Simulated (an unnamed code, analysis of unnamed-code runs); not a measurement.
# Sn_As under the (101) surface of Li3As: energy against depth

How does the energy of Sn_As change with depth under the (101) face of Li3As? Model: a cell of 48 host atoms with 1 As taken out and 1 Sn put in, a symmetric slab with vacuum.

Calculated with the unnamed code; plane-wave PAW DFT, PBEsol; a slab with vacuum, neutral defects.

### 1. Set-up

The cell holds 48 atoms: 36 Li, 11 As and 1 Sn. Its edges and angles: a = 8.683 Å, b = 8.879 Å, c = 23.000 Å, α = 90.0°, β = 90.0°, γ = 75.8°. It derives from Li3As (space group P6_3/mmc), repeated 2×1×1. Vacuum lies along c. Nearest the centre at fractional (0.446, 0.214, 0.701): Sn24 at 0.00 Å, Li42 at 2.49 Å, Li18 at 2.49 Å, Li39 at 2.51 Å, Li15 at 2.52 Å, Li37 at 2.54 Å, Li14 at 2.60 Å, Li17 at 2.61 Å.

As a file:

```xyz
48
Lattice="8.6829 0.0000 0.0000 2.1707 8.6099 0.0000 0.0000 0.0000 23.0000" Properties=species:S:1:pos:R:3
Li    2.1702    2.9825    9.4606
Li    2.1712    5.1374    7.5298
Li    4.3413    8.8327    7.7415
Li    4.3415    2.5936    5.6590
Li    4.3414    2.7292    8.1438
Li    4.3404    5.9964    9.1387
Li    4.3411    5.0255   12.6285
Li    4.3406    8.1228   10.3613
Li    4.3397    1.2960   10.8356
Li    2.1699    5.4212   10.7465
Li    2.1715    3.2400   12.1548
Li    2.1707    7.7267   12.2446
Li    2.1703    8.0094   15.4587
Li    4.3410    1.5504   13.5310
Li    2.1706    1.8074   14.8469
Li    4.3421    7.1512   13.8534
Li    4.3424    4.3121   15.2481
Li    2.1703    1.9393   17.3322
As    2.1703    2.6874    6.8749
As    2.1706    7.4765    9.0912
As    4.3411    3.8328   10.4976
As    2.1700    0.7039   12.4925
As    2.1704    5.6703   13.8983
Sn    4.3414    1.8466   16.1164
Li    6.5115    2.9740    9.4644
Li    6.5131    5.1321    7.5353
Li    8.6825    8.8300    7.7430
Li    8.6822    2.5911    5.6593
Li    8.6823    2.7299    8.1439
Li    8.6840    5.9964    9.1380
Li    8.6827    5.0233   12.6290
Li    8.6828    8.1220   10.3618
Li    8.6830    1.2963   10.8357
Li    6.5119    5.4182   10.7435
Li    6.5102    3.2412   12.1581
Li    6.5115    7.7234   12.2410
Li    6.5133    8.0052   15.4641
Li    8.6825    1.5576   13.5285
Li    6.5121    1.8028   14.8472
Li    8.6822    7.1505   13.8507
Li    8.6808    4.3146   15.2489
Li    6.5124    1.9418   17.3320
As    6.5117    2.6836    6.8756
As    6.5118    7.4758    9.0928
As    8.6820    3.8326   10.4975
As    6.5118    0.7045   12.4917
As    6.5119    5.6697   13.9004
As    8.6827    1.8496   16.1155
```

The cell's shortest repeat is 8.7 Å.

### 2. The clean slab

The slab is cut stoichiometric, symmetric and without a dipole, at the in-plane lattice of the database's bulk structure, and all its atoms relax. Miller indices refer to pymatgen's conventional standard cell, whose axes can be ordered otherwise than in the space-group symbol.

slab/input.yaml

```yaml
crystal:
  lattice:
    - [4.341471, 0.0, 0.0]
    - [2.170736, 8.609921, 0.0]
    - [0.0, 0.0, 23.0]
  atoms:
    - { symbol: Li, position: [0.3151224, 0.3697552, 0.3897046] }
    - { symbol: Li, position: [0.1127959, 0.7744083, 0.3161743] }
    - { symbol: Li, position: [0.5143328, 0.9713344, 0.3409611] }
    - { symbol: Li, position: [0.780224, 0.4395521, 0.316451] }
    - { symbol: Li, position: [0.9135855, 0.1728291, 0.3649178] }
    - { symbol: Li, position: [0.6476943, 0.7046114, 0.3894279] }
    - { symbol: Li, position: [0.7197754, 0.5604491, 0.5367651] }
    - { symbol: Li, position: [0.5174489, 0.9651022, 0.4632349] }
    - { symbol: Li, position: [0.9189858, 0.1620283, 0.4880217] }
    - { symbol: Li, position: [0.184877, 0.630246, 0.4635116] }
    - { symbol: Li, position: [0.3182385, 0.363523, 0.5119783] }
    - { symbol: Li, position: [0.0523473, 0.8953053, 0.5364884] }
    - { symbol: Li, position: [0.1244285, 0.7511431, 0.6838257] }
    - { symbol: Li, position: [0.922102, 0.1557961, 0.6102954] }
    - { symbol: Li, position: [0.3236389, 0.3527222, 0.6350822] }
    - { symbol: Li, position: [0.58953, 0.8209399, 0.6105721] }
    - { symbol: Li, position: [0.7228915, 0.5542169, 0.6590389] }
    - { symbol: Li, position: [0.4570004, 0.0859992, 0.683549] }
    - { symbol: As, position: [0.378687, 0.2426259, 0.2916642] }
    - { symbol: As, position: [0.0492312, 0.9015375, 0.4142147] }
    - { symbol: As, position: [0.7833401, 0.4333199, 0.4387248] }
    - { symbol: As, position: [0.4538843, 0.0922315, 0.5612752] }
    - { symbol: As, position: [0.1879931, 0.6240138, 0.5857853] }
    - { symbol: As, position: [0.8585373, 0.2829254, 0.7083358] }
basis:
  ecutwfc: 420
  xc_grid: 2
hamiltonian:
  xc: pbesol
kpoints:
  mp_grid: { grid: [2, 2, 1] }
scf:
  occupations: { method: fermi_dirac, width: 0.01 }
  max_iter: 80
relax:
  f_tol: 0.01
  max_steps: 100
  random_displacement: { amplitude: 0.03, seed: 8060 }
output:
  forces: true
  eigenvalues: true
```

Run with:

```console
$ dft run input.yaml --threads 4 --pin off --max-ram 18841MiB --backend cpu --events-out ev --progress --plain --runs-dir out
```

Numbers of over 12 decimals in the logs are rounded to 6 here.

The program printed:

```text
[... repeated set-up lines and file paths are left out, and long positions are rounded to six places ...]
The last accepted step is kept in <dir> (removed where the run ends without a failure and the disk answers)
Engine: dft, aarch64-unknown-linux-gnu
Pseudopotentials: kind: paw
Pseudopotential: Li, paw, valence charge 3, recommended cutoff 420 eV (normal), Li.paw
Pseudopotential: As, paw, valence charge 15, recommended cutoff 420 eV (normal), As.paw
Functional definition: PBEsol
  exchange = pbesol_x
  correlation = pbesol_c
Crystal: 24 atoms, lattice volume = 859.734 Å³
Basis set: ecut = 420 eV, 16779 PW (Γ), exchange–correlation on 60×120×320 points (8 copies of the dense FFT grid, shifted against one another)
Bands: 96, of which v1, the nominal top of the filled ones, is band 72 counted from 1 (71 counted from 0)
Symmetry: 1 space group operations
k-points: 4
Non-local potential: Li, projectors of the file, l = 0: 3, l = 1: 2, l = 2: 1
Non-local potential: As, projectors of the file, l = 0: 2, l = 1: 2, l = 2: 3, l = 3: 1
PAW form: soft (Blöchl's): semilocal exchange-correlation on the pseudo side does not see the compensation charge
PAW frozen core: As, regenerated for the run's functional, and the local potential with it (the file was generated under x = pbe(κ = 0.804, μ = 0.219515), c = pbe(β = 0.066725))
PAW one-centre angular grid: Li, 110 points (default); XC on 64 Gauss nodes
PAW one-centre angular grid: As, 590 points (default); XC on 64 Gauss nodes
Initial density: superposition of atomic densities (neutral atoms: chi_scale 0, normalization atom), corrected by the library's trained network
Initial wavefunctions: pseudopotential atomic-orbital guess
Functional: x = pbesol(κ = 0.804, μ = 0.123457), c = pbesol(β = 0.046)
SCF iter   1: F=—  HF=-32540.922361 eV  |F-HF|=—  |Δ(HF+E_count)|=         —  Δρ=4.85e-3  dr2=1.15e0  ethr=1.77e-3  ⟨swp⟩=8.8  Hψ=1896  notcnv=0  defer=40
preconditioner: auto → LDOS  [metal: Δε(μ)=0.015 eV  Ē_g=7.156 eV  σ=0.010 eV  W_gap=0.32  n_scr=134 (ndim 8)  ℏωp=8.8 eV  f_vac=0.478  D(μ)=45.16/eV (n_scr^D=420)  β→1.0]
SCF iter   2: F=—  HF=-32540.871800 eV  |F-HF|=—  |Δ(HF+E_count)|=   5.06e-2  Δρ=3.26e-3  dr2=3.61e-1  ethr=8.00e-4  ⟨swp⟩=2.0  Hψ=475  notcnv=0  defer=65
SCF iter   3: F=—  HF=-32540.857625 eV  |F-HF|=—  |Δ(HF+E_count)|=   1.42e-2  Δρ=2.63e-3  dr2=3.79e-1  ethr=2.51e-4  ⟨swp⟩=2.0  Hψ=428  notcnv=0  defer=65
SCF iter   4: F=—  HF=-32540.851476 eV  |F-HF|=—  |Δ(HF+E_count)|=   6.15e-3  Δρ=1.66e-3  dr2=1.77e-1  ethr=2.51e-4  ⟨swp⟩=1.0  Hψ=319  notcnv=0  defer=65
SCF iter   5: F=—  HF=-32540.843915 eV  |F-HF|=—  |Δ(HF+E_count)|=   7.56e-3  Δρ=9.25e-4  dr2=5.83e-2  ethr=1.23e-4  ⟨swp⟩=1.2  Hψ=321  notcnv=0  defer=65
[...]
SCF converged after 7 iterations
Free energy (F): -32544.013281 eV
Harris-Foulkes:  -32544.013281 eV  (|F-HF|=2.49e-8)
Internal energy: -32544.013281 eV  (E = F + TS)
E sigma→0 (E₀):  -32544.013281 eV
Fermi energy:    0.709468 eV
--- Per-component energies (eV) ---
  E_band       = -3802.408305
  E_kinetic    = 1020.829497
  E_local      = -73182.621711  (includes V_loc(G=0)·N_el)
  E_nonlocal   = -4604.219422
  E_hartree    = 36260.017177
  E_xc         = -664.220875
  E_vxc        = -725.121976  (∫ρ·V_xc dr)
  E_paw        = -11115.132561  (= ΣΔE_a)
  E_vpaw       = 1168.737919  (= ΣTr[D̂ρ^β])
  E_aug_tail   = 0.000314  (compensation charges beyond the density's cutoff)
  E_ewald      = 19735.535727
  E_core_change = 5.798572  (= ΣΔE_core)
  E_smearing   = -0.000000  (= −TS)
  E_closure    = 0.000000  (closes the sum)
  Σ components = -32544.013281   (vs F -32544.013281, Δ=0.00e0)
--- Forces (eV/Å), atoms counted from 1 ---
  atom   1  Li    -0.00000295     0.00256744     0.00149287
  atom   2  Li    -0.00001610     0.00104876     0.00053273
  atom   3  Li     0.00000458    -0.00280473    -0.00199381
  atom   4  Li     0.00000066    -0.00017221    -0.00027855
  atom   5  Li    -0.00000896    -0.00180295     0.00166178
  atom   6  Li     0.00002120    -0.00203966    -0.00025816
  atom   7  Li     0.00000811    -0.00101368     0.00073103
  atom   8  Li    -0.00000387    -0.00070338    -0.00011505
[...]
atom  21  As    -0.00001807    -0.00246218     0.00372907
  atom  22  As     0.00001587    -0.00113301     0.00207513
  atom  23  As    -0.00005439    -0.00115722     0.00286899
  atom  24  As    -0.00000424    -0.00054110     0.00148932
  max |Σ_I F_I| component: 1.59e-4 eV/Å
--- Band table (eV) ---
  k-point 0: bands = ["-45.7860", "-45.7688", "-45.5006", "-45.4920", [... 88 left out ...] "4.8194", "5.0924", "5.1667", "5.2255"]
  k-point 1: bands = ["-45.7860", "-45.7688", "-45.5006", "-45.4920", [... 88 left out ...] "4.9830", "5.1120", "5.2173", "5.2580"]
  [... further k-points left out ...]
--- Relaxed structure (20 steps of the walk, 20 accepted, 0 SCFs on fresh bases) ---
  F+E_penalty+E_count = -32544.01328089 eV   max|allowed force component| = 5.554e-3 eV/Å
  atoms:
    - { symbol: Li, position: [0.327451, 0.344961, 0.413450] }
    - { symbol: Li, position: [0.205539, 0.588786, 0.332930] }
    - { symbol: Li, position: [0.487966, 1.023925, 0.337254] }
    - { symbol: Li, position: [0.852189, 0.295486, 0.248996] }
    - { symbol: Li, position: [0.845565, 0.308735, 0.355031] }
    - { symbol: Li, position: [0.648494, 0.702868, 0.399710] }
    - { symbol: Li, position: [0.709461, 0.580942, 0.549091] }
    - { symbol: Li, position: [0.526359, 0.947139, 0.450237] }
[...]
- { symbol: Li, position: [0.390900, 0.218043, 0.644486] }
    - { symbol: Li, position: [0.587407, 0.825052, 0.599939] }
    - { symbol: Li, position: [0.748529, 0.502762, 0.662238] }
    - { symbol: Li, position: [0.384760, 0.230323, 0.750586] }
    - { symbol: As, position: [0.346599, 0.306665, 0.301818] }
    - { symbol: As, position: [0.065441, 0.868975, 0.398707] }
    - { symbol: As, position: [0.777183, 0.445498, 0.455226] }
    - { symbol: As, position: [0.458880, 0.082089, 0.544078] }
    - { symbol: As, position: [0.170853, 0.658160, 0.600916] }
    - { symbol: As, position: [0.890222, 0.219399, 0.697820] }
```

The job ended after 1.9 min (4 threads of Arm Neoverse V2, shared host; peak memory 1.9 GiB).

Relaxation path:

```csv
step,energy less that of the first step (eV),largest force component (eV/Å)
1,0.0000,0.7925
2,-0.6629,0.3580
3,-0.9987,0.1653
4,-1.1332,0.2274
5,-1.3034,0.2520
6,-1.5272,0.3049
7,-1.7460,0.3564
8,-2.0127,0.3906
9,-2.3041,0.3985
10,-2.6056,0.4060
11,-2.8452,0.3331
12,-3.0195,0.1787
13,-3.0896,0.1085
14,-3.1286,0.1601
15,-3.1542,0.0888
16,-3.1685,0.0255
17,-3.1691,0.0611
18,-3.1736,0.0125
19,-3.1743,0.0036
20,-3.1745,0.0056
```

The atoms that moved most (Å, from the sites as typed, ahead of the random displacement, the mean shift of all atoms taken out):

| atom | dx | dy | dz | length |
| --- | --- | --- | --- | --- |
| Li4 | 0.000 | -1.245 | -1.547 | 1.986 |
| Li18 | 0.000 | 1.238 | 1.546 | 1.981 |
| Li2 | 0.000 | -1.603 | 0.390 | 1.650 |
| Li13 | 0.000 | 1.592 | -0.375 | 1.636 |
| Li5 | 0.000 | 1.165 | -0.223 | 1.186 |
| Li15 | 0.000 | -1.165 | 0.221 | 1.185 |
| As24 | 0.000 | -0.552 | -0.237 | 0.601 |
| As19 | 0.000 | 0.546 | 0.238 | 0.596 |

Final coordinates:

```xyz
24
Lattice="4.3415 0.0000 0.0000 2.1707 8.6099 0.0000 0.0000 0.0000 23.0000" Properties=species:S:1:pos:R:3
Li    2.1704    2.9701    9.5094
Li    2.1704    5.0694    7.6574
Li    4.3412    8.8159    7.7569
Li    4.3412    2.5441    5.7269
Li    4.3412    2.6582    8.1657
Li    4.3412    6.0516    9.1933
Li    4.3412    5.0019   12.6291
Li    4.3412    8.1548   10.3554
Li    4.3412    1.2985   10.8269
Li    2.1704    5.4028   10.7887
Li    2.1704    3.2455   12.1717
Li    2.1704    7.7393   12.1909
Li    2.1704    8.0642   15.3485
Li    4.3411    1.5492   13.4875
Li    2.1704    1.8773   14.8232
Li    4.3412    7.1036   13.7986
Li    4.3411    4.3287   15.2315
Li    2.1704    1.9831   17.2635
As    2.1704    2.6404    6.9418
As    2.1704    7.4818    9.1703
As    4.3412    3.8357   10.4702
As    2.1704    0.7068   12.5138
As    2.1704    5.6667   13.8211
As    4.3411    1.8890   16.0499
```

With the common shift taken out, atoms move by up to 1.99 Å from the bulk-cut sites, and by up to 1.55 Å along the normal.

On a dense mesh the slab's energy differs by 40 meV an atom, so the supercells take one more k-point along each vector.

### 3. Does the supercell reconstruct?

The clean supercell is relaxed from displaced atoms, since a reconstruction that only the larger cell allows would otherwise be counted to the defect.

pristine.relax/input.yaml

```yaml
crystal:
  lattice:
    - [8.682942, 0.0, 0.0]
    - [2.170736, 8.609921, 0.0]
    - [0.0, 0.0, 23.0]
  atoms:
    - { symbol: Li, position: [0.1637257, 0.34496106, 0.4134504] }
    - { symbol: Li, position: [0.10276927, 0.58878618, 0.33293028] }
    - { symbol: Li, position: [0.24398321, 1.02392534, 0.33725448] }
    - { symbol: Li, position: [0.42609441, 0.2954858, 0.24899567] }
[... 38 atom lines left out ...]
    - { symbol: As, position: [0.6732996, 0.30666522, 0.30181834] }
    - { symbol: As, position: [0.53272032, 0.86897506, 0.39870669] }
    - { symbol: As, position: [0.88859133, 0.44549844, 0.45522645] }
    - { symbol: As, position: [0.72944014, 0.0820887, 0.54407787] }
    - { symbol: As, position: [0.5854264, 0.65816021, 0.60091561] }
    - { symbol: As, position: [0.94511088, 0.21939927, 0.69781997] }
basis:
  ecutwfc: 420
  xc_grid: 2
hamiltonian:
  xc: pbesol
kpoints:
  mp_grid: { grid: [2, 3, 1] }
scf:
  occupations: { method: fermi_dirac, width: 0.01 }
  max_iter: 100
output:
  forces: true
relax:
  f_tol: 0.015
  max_steps: 80
  random_displacement: { amplitude: 0.05, seed: 8069 }
```

The program printed:

```text
[...]
Crystal: 48 atoms, lattice volume = 1719.467 Å³
Basis set: ecut = 420 eV, 33591 PW (Γ), exchange–correlation on 120×120×320 points (8 copies of the dense FFT grid, shifted against one another)
Bands: 192, of which v1, the nominal top of the filled ones, is band 144 counted from 1 (143 counted from 0)
Symmetry: 1 space group operations
k-points: 4 of 6 (time reversal used)
[...]
SCF iter   1: F=—  HF=-65089.645204 eV  |F-HF|=—  |Δ(HF+E_count)|=         —  Δρ=1.52e-3  dr2=6.06e-2  ethr=1.77e-3  ⟨swp⟩=7.5  Hψ=3194  notcnv=0  defer=99
[...]
SCF iter   7: F=-65089.636523 eV  HF=-65089.636522 eV  |F-HF|=7.56e-7  |Δ(HF+E_count)|=   7.99e-6  Δρ=5.88e-6  dr2=3.26e-6  ethr=1.95e-9  ⟨swp⟩=4.0  Hψ=1930  notcnv=0
SCF 1 converged in 7 iterations: F = -65089.636523 eV  dr2 = 3.26e-6
[...]
- { symbol: Li, position: [0.353745, 0.584869, 0.549118] }
    - { symbol: Li, position: [0.263752, 0.944608, 0.450543] }
[...]
- { symbol: As, position: [0.171631, 0.313319, 0.298962] }
    - { symbol: As, position: [0.032604, 0.869540, 0.395323] }
    - { symbol: As, position: [0.388383, 0.446350, 0.456471] }
    - { symbol: As, position: [0.229191, 0.082939, 0.543206] }
    - { symbol: As, position: [0.085025, 0.659766, 0.604325] }
    - { symbol: As, position: [0.446083, 0.215655, 0.700768] }
[...]
- { symbol: Li, position: [0.697351, 0.210572, 0.645585] }
    - { symbol: Li, position: [0.792001, 0.831687, 0.602255] }
    - { symbol: Li, position: [0.874188, 0.502310, 0.663047] }
    - { symbol: Li, position: [0.693346, 0.226721, 0.753619] }
    - { symbol: As, position: [0.671737, 0.312872, 0.298993] }
    - { symbol: As, position: [0.532599, 0.869469, 0.395394] }
    - { symbol: As, position: [0.888318, 0.446326, 0.456466] }
    - { symbol: As, position: [0.729213, 0.083015, 0.543170] }
    - { symbol: As, position: [0.585056, 0.659691, 0.604418] }
    - { symbol: As, position: [0.945977, 0.216011, 0.700725] }
[key lines of the parts left out:]
SCF converged after 7 iterations
Free energy (F): -65089.924555 eV
Fermi energy:    0.717121 eV
```

It took 2.6 min on 4 threads; peak memory 4.5 GiB.

Atoms end at most 0.14 Å from the small cell's positions, with the small cell's period kept: the change of k-points moves them, and the defects are built on these positions.

[end of part 1 of 3]

[Logs are printed without paths, hosts, clocks, repeated set-up lines and the standing remarks that a program may print on its own settings, such as how far it seeks lower states.]

[Hosts, paths, dates, database ids (printed as entryN), source tags and the programs' standing remarks are cut or masked in the printed files.]

[Maps of the electrostatic potential energy from the unnamed code leave out the sawtooth potential of an applied field or a dipole correction, so their vacuum need not be flat.]
